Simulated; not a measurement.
Computed with an electronic-structure code, DFT PBE, scalar-relativistic, plane waves, PAW. All cells share a 420 eV cutoff and Γ-centred k meshes spaced at most about 0.3 Å⁻¹ (about 0.25 or finer for metals, 2π included). No spin polarisation.

These are static total energies at zero pressure.

Compare these two cells of TiGa6, each relaxed at this level.

A.

```
Ti Ga
1.0
     3.90987    0.00000    0.00000
     0.00000    3.90987    0.00000
     0.00000    0.00000    8.01424
Ti Ga
1 6
Direct
  0.50000 0.50000 0.00000
  0.00000 0.50000 0.73718
  0.50000 0.00000 0.73718
  0.00000 0.50000 0.26282
  0.50000 0.00000 0.26282
  0.00000 0.00000 0.50000
  0.00000 0.00000 0.00000
```

B.

```
Ti Ga
1.0
     2.63587    1.52182    5.14470
    -2.63587    1.52182    5.14470
     0.00000   -3.04364    5.14470
Ti Ga
1 6
Direct
  0.00000 0.00000 0.00000
  0.41115 0.91647 0.41115
  0.41115 0.41115 0.91647
  0.91647 0.41115 0.41115
  0.58885 0.08353 0.58885
  0.08353 0.58885 0.58885
  0.58885 0.58885 0.08353
```

**Question.** Which form is favoured at zero pressure, and by what margin per atom?

**Answer.** A is lower, by 93 meV/atom. A has space group P4/mmm (No. 123), 17.5 Å³/atom and no gap on its mesh; B has space group R-3m (No. 166), 17.7 Å³/atom and no gap. Counting all near atoms (those within 1.25 times the shortest distance at each site; a slash parts the counts of unlike sites), A has Ti 12, Ga 8/10/12 and B has Ti 12, Ga 9. Both come from invented guesses. The lowest form computed isn't among them: it has space group P4/mmm (No. 123), 17.7 Å³/atom and lies 40 meV/atom below the best shown.

Cells relaxed within their symmetry can be saddle points. Some candidate types were left out of the draw beforehand, so a known form may be missing.
